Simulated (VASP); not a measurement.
## HgAsOs: single point with VASP

System: HgAsOs (fluorite prototype, strained and with displaced atoms), 3 atoms in the cell.

VASP input. INCAR
```
ISMEAR = -1
SIGMA = 0.15
ISIF = 2
LSORBIT = .TRUE.
MAGMOM = 0 0 0  0 0 0  0 0 0
LMAXMIX = 4
ISYM = -1
NBANDS = 54
LASPH = .TRUE.
NELM = 200
LREAL = .FALSE.
EDIFF = 1E-7
ALGO = Normal
GGA_COMPAT = .FALSE.
PREC = Accurate
ENCUT = 680
ISTART = 1
ICHARG = 0
NELMIN = 4
```

KPOINTS
```
mesh
0
Gamma
2 2 2
0.5 0.5 0.5
```

POSCAR
```
HgAsOs
1.0
    -3.211454    0.097624    3.498043
    -0.074517    3.485678    3.521150
    -3.231095    3.482212    0.077983
Os Hg As
1 1 1
Direct
  0.021707 0.713153 0.784228
  0.171175 0.005426 0.003827
  0.664517 0.500235 0.512010
```

Potentials (PBE.64), in the order of POSCAR: Os_pv Hg As

The WAVECAR comes from an earlier, cheaper step on the same cell.

Results

- Pressure: -111.2 kbar
- Free energy TOTEN: -14.5272 eV
- Energy (σ→0): -14.4174 eV
- Smearing term TS: 73.2 meV/atom
- Gap on the mesh: none (metallic)
- Valence electrons: 31
- Irreducible k-points: 8

| atom | Fx (eV/Å) | Fy (eV/Å) | Fz (eV/Å) |
| --- | --- | --- | --- |
| Os1 | 0.663 | -0.084 | 0.394 |
| Hg2 | -0.397 | 0.415 | 0.254 |
| As3 | -0.266 | -0.331 | -0.647 |

Stress in kB (compression positive), XX YY ZZ XY YZ ZX:
```
-71.53  -136.97  -125.05  -24.56  55.22  -9.15
```

VASP prints the stress at a fixed plane-wave basis, so it holds the Pulay stress of this cutoff.

The k-mesh is coarse, so these values belong to this mesh and can lie far from the converged ones. The elements were drawn onto a prototype; most such cells aren't known phases.

Timing: the VASP run behind this (3 atoms in its input) took 2.3 min of wall time on one MPI rank (processor not recorded). Launch command: `vasp_ncl`. The host was shared with other jobs.
